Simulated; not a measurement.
All numbers below come from DFT PBE, scalar-relativistic, plane waves, PAW. Cutoff 420 eV, Γ-centred meshes of about 0.25 Å⁻¹ or finer for metals and 0.3 Å⁻¹ for insulators (2π included), Gaussian smearing. No spin polarisation.

These are static total energies at zero pressure.

Two forms of BeCd₂Te₃ were relaxed alike.

A.

```yaml
crystal:
  lattice:
    - [-2.19711, 2.19711, 9.71426]
    - [2.19711, -2.19711, 9.71426]
    - [2.19711, 2.19711, -9.71426]
  atoms:
    - { symbol: Be, position: [0.00000, 0.00000, 0.00000] }
    - { symbol: Cd, position: [0.65846, 0.65846, 0.00000] }
    - { symbol: Cd, position: [0.34154, 0.34154, 0.00000] }
    - { symbol: Te, position: [0.75000, 0.25000, 0.50000] }
    - { symbol: Te, position: [0.43419, 0.93419, 0.50000] }
    - { symbol: Te, position: [0.06581, 0.56581, 0.50000] }
```

B.

```yaml
crystal:
  lattice:
    - [3.83268, -6.71634, 0.00000]
    - [3.83268, 6.71634, 0.00000]
    - [-2.41669, 0.00000, 7.21604]
  atoms:
    - { symbol: Be, position: [0.92185, 0.07376, 0.99604] }
    - { symbol: Be, position: [0.07376, 0.92185, 0.49604] }
    - { symbol: Cd, position: [0.58283, 0.41054, 0.99922] }
    - { symbol: Cd, position: [0.24470, 0.76001, 0.99972] }
    - { symbol: Cd, position: [0.41054, 0.58283, 0.49922] }
    - { symbol: Cd, position: [0.76001, 0.24470, 0.49972] }
    - { symbol: Te, position: [0.17001, 0.03849, 0.84537] }
    - { symbol: Te, position: [0.88598, 0.34274, 0.89228] }
    - { symbol: Te, position: [0.57503, 0.74405, 0.89238] }
    - { symbol: Te, position: [0.74405, 0.57503, 0.39237] }
    - { symbol: Te, position: [0.03849, 0.17001, 0.34537] }
    - { symbol: Te, position: [0.34274, 0.88598, 0.39228] }
```

**Question.** Which would you expect to be lower, and how large is the difference?

**Answer.** B is lower, by 33 meV/atom. A has Be and Cd ordered on zinc blende sites, space group I-4m2 (No. 119), 31.3 Å³/atom and a gap of 1.10 eV on its mesh; B has Be and Cd ordered on zinc blende sites, space group Cc (No. 9), 31.0 Å³/atom and a gap of 1.27 eV. In A, Be is surrounded by 4 Te at 2.54 Å; Cd has 4 Te at 2.83–2.84 Å; Te on a site of symmetry -4m2 is surrounded by 4 Cd at 2.83 Å; 1 more site not described. In B, Be has 4 Te at 2.46–2.52 Å; Cd on its first site has 4 Te at 2.85–2.87 Å; Te on its first site has 2 Be at 2.49–2.52 Å and 2 Cd at 2.86–2.87 Å; 3 more sites not described. Both come from trial cells of a structure search.

Spin–orbit coupling, which can matter for Te, is left out. Kohn–Sham gaps at this level usually fall short of measured ones. The missing spin–orbit coupling can work the other way here. With atoms moved at random, B came back. A had no clear such test and can be a saddle point.

Cost: of two of the runs behind this (PBE cell relaxation; inputs of 6 to 12 atoms), the shorter took 3.5 min of wall time and the longer 4.1 min, on one thread of Intel Xeon 6975P-C (Granite Rapids). Launch command: `dft run input.yaml --threads 1 --pin off --max-ram 2560MiB --backend cpu --events-out ev --progress --plain --runs-dir out`. The hosts were shared, so the times are rough. The program was a development build.
